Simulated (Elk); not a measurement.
Structural energies of virtual metals along a row

Elk 11.2.3 (with local patches), all-electron APW+lo under PBE, scalar-relativistic bands without spin–orbit coupling, R·Kmax = 7.5, k spacing 0.17 Å⁻¹, smearing 0.05 to 0.08 eV. Each row is a metal of one kind of atom with the nuclear charge Z (fractional values are virtual atoms), in bcc, fcc and hcp (c/a = 1.62) at the volume given, which was set and not relaxed, so trends mix Z with V. N(EF) comes from the interpolated density of states. Spin is left out. Energies are extrapolated to zero smearing and carry up to 10 meV/atom of mesh noise.

```
    Z  V (Å³/atom)  fcc − bcc (meV/atom)  hcp − bcc (meV/atom)  N(EF) bcc (states/eV)  sphere radius (bohr)
73.00        19.24                   216                   312                   1.57                  2.60
73.20        15.74                     ?                   525                   1.05                  2.45
74.00        15.18                   526                   609                   0.42                  2.43
76.32        14.35                  -820                  -872                   1.56                  2.38
77.35        14.91                     ?                  -345                   1.96                  2.41
77.74        15.36                  -213                     ?                   1.37                  2.43
78.70        16.23                   -37                   -14                   0.32                  2.48
81.00        29.60                    14                    -1                   0.45                  2.60
81.43        29.77                   -24                    -8                   0.50                  2.60
82.69        28.14                    13                   -19                   0.58                  2.60
```

Give the missing entry: row "73.20", column "fcc − bcc (meV/atom)".

452.

Fill in "fcc − bcc (meV/atom)" for the row "77.35".

-445.

What belongs in the row "77.74", column "hcp − bcc (meV/atom)"?

-119.

Run times: 30 timed runs behind this took 12 to 75 s of wall time each (median 30 s), on one thread of various Arm Neoverse and Intel Xeon processors. Launch command: `OMP_NUM_THREADS=1 elk`. The hosts were shared, so the times are rough.
